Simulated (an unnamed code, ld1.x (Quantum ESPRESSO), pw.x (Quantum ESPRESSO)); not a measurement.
Equation-of-state test of one PAW potential (hydrogen (H))

H, PAW, made with ld1.x (Quantum ESPRESSO) 7.5 (PBEsol, scalar-relativistic). Core none, reference 1s1. Waves: 1s (bound): rcut 1.35, rcutus 1.50 bohr; 1s channel at 0.85 Ry: rcut 1.35, rcutus 1.50 bohr; 2p channel at 0.05 Ry: rcut 1.15, rcutus 1.64 bohr; 2p channel at 1.8 Ry: rcut 1.15, rcutus 1.64 bohr. Local part: all-electron potential smoothed inside 1.45 bohr (lloc = -2). Core correction: none. Augmentation charge: PSQ, inside the norm-conserving radii.

Crystal test: fcc H in pw.x 7.5, no spin, 18³ k-points, Fermi–Dirac smearing 0.01 Ry, cutoffs 40/340 Ry. The reference is all-electron LAPW (unnamed code) with the same functional, mesh and smearing; V0 and B0 come from Birch–Murnaghan fits to the pressures at five volumes. Errors are pseudo minus all-electron; Δ is the rms difference of the E(V) curves that follow from these fits, minima aligned, over ±6 % about the mean V0. Mesh and smearing are coarse, so the numbers serve the comparison and aren't converged zero-temperature values; the lattice is a test structure that the element need not adopt.

All-electron: a0 = 2.267 Å (V0 = 2.91 Å³/atom), B0 = 114.1 GPa.

Problem. How far does the potential miss the all-electron equation of state?

Solution. mean pressure error (GPa): +1.11; a0 (Å): 2.275; a0 error (%): +0.32; B0 error (%): +0.3; Δ (meV/atom): 0.7. The largest radius (1.64 bohr) exceeds half the bond length (1.52 bohr), so the spheres overlap, which is one possible source of error among others.

| V (Å³/atom) | P all-electron (GPa) | P pseudo (GPa) |
| --- | --- | --- |
| 2.771 | 6.23 | 7.54 |
| 2.844 | 2.90 | 4.09 |
| 2.917 | -0.10 | 0.99 |
| 2.990 | -2.80 | -1.80 |
| 3.063 | -5.23 | -4.31 |

Problem. At the middle volume, how do free energy and pressure move when the wave cutoff is lowered (ecutrho held at 340 Ry)?

Solution.

```json
{"cutoff (Ry)": "18", "shift of F (meV/atom)": "+11.7", "shift of P (GPa)": "-3.07"}
{"cutoff (Ry)": "24", "shift of F (meV/atom)": "+1.2", "shift of P (GPa)": "-0.30"}
{"cutoff (Ry)": "32", "shift of F (meV/atom)": "+0.3", "shift of P (GPa)": "-0.03"}
```

The run at the middle volume (195 k-points, 5 iterations) took about 1.9 s on one core of a shared host (Neoverse-V1, 32 threads, 247 GiB, load 26).
